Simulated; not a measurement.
**Equation of state of copper, diamond**

Theory: DFT, LDA (PW92), plane waves (420 eV) with PAW, scalar-relativistic. The PAW files were generated under PBE, with cores re-solved for the functional.

The cell is scaled uniformly from the relaxed one, with fractional coordinates and shape fixed. Energies are extrapolated to zero smearing, pressures are those at the given smearing. Magnetic state: spin not included.

```csv
V (Å³/atom),E − E₀ (meV/atom),P (GPa)
15.015,76.4,13.67
15.698,31.0,7.99
16.380,7.0,3.51
17.063,0.0,-0.02
17.745,6.4,-2.81
18.428,23.3,-5.00
19.110,48.5,-6.72
```

(1) Fit a third-order Birch-Murnaghan equation.

## Answers

(1) V₀ = 17.05 Å³/atom, B₀ = 78 GPa, B₀′ = 4.9.

Timing: 7 timed runs behind this (inputs of 2 atoms) took 1.4 to 2.3 s of wall time each (median 1.7 s), on 2 threads (processor not recorded). The program was a development build.
